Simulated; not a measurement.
A relaxed cell of PtF2 is given with its symmetry left out. The cell was found from a structure generator's guess, not taken from experiment.

Level of theory: DFT PBE, scalar-relativistic, plane waves, PAW. Cutoff 420 eV, Γ-centred mesh, Gaussian smearing, collinear spin.

```
CELL_PARAMETERS angstrom
0.00000 3.26852 3.26852
3.26852 0.00000 3.26852
3.26852 3.26852 0.00000
ATOMIC_POSITIONS crystal
Pt 0.00000 0.00000 0.00000
Pt 0.25000 0.25000 0.25000
F 0.62500 0.62500 0.62500
F 0.62500 0.62500 0.12500
F 0.62500 0.12500 0.62500
F 0.12500 0.62500 0.62500
```

The zero of energy is the elements' standard structures at the same level (F₂ as a molecule); no fitted shifts are applied.

(1) What space group does it have?

(2) What is its formation energy per atom?

(3) Is it a metal?

(4) Which magnetic moments does it keep?

Answers

(1) Fd-3m (No. 227). Conventional cell: a = 6.537 Å. Pt is surrounded by 12 F at 2.71 Å and 4 Pt at 2.83 Å; F is surrounded by 6 F at 2.31 Å and 6 Pt at 2.71 Å (long contacts).

(2) +0.38 eV/atom. The separate elements lie lower, so it is unstable against them.

(3) Yes, bands cross the Fermi level on the 10×10×10 mesh.

(4) 0.70 μB per atom net, the space between the atoms included; by site: Pt 1.2 (×2); F 0.4 (×4) μB.

The last run used collinear spin, a 10×10×10 mesh for its 6-atom cell and Gaussian smearing of 0.10 eV. Spin–orbit coupling, which can matter for Pt, is left out. Another magnetic order may lie lower. Symmetry constrained the relaxation, so the result can be a saddle point. Another cell of PtF2 relaxed alike but without spin, in P4_2/mnm, lies 1.00 eV/atom lower, so this cell isn't the stable form at this level.

Wall-clock times with 6 atoms in the input, where recorded: PBE single point, 8 s; PBE cell relaxation (3 runs), 26 s to 2.3 min each. They ran on one thread of Arm Neoverse V1. Launch command: `dft run input.yaml --threads 1 --pin off --max-ram 2560MiB --backend cpu --events-out ev --progress --plain --runs-dir out`. The times give a sense of scale, and aren't a controlled comparison. The hosts were shared, and the program was a development build.
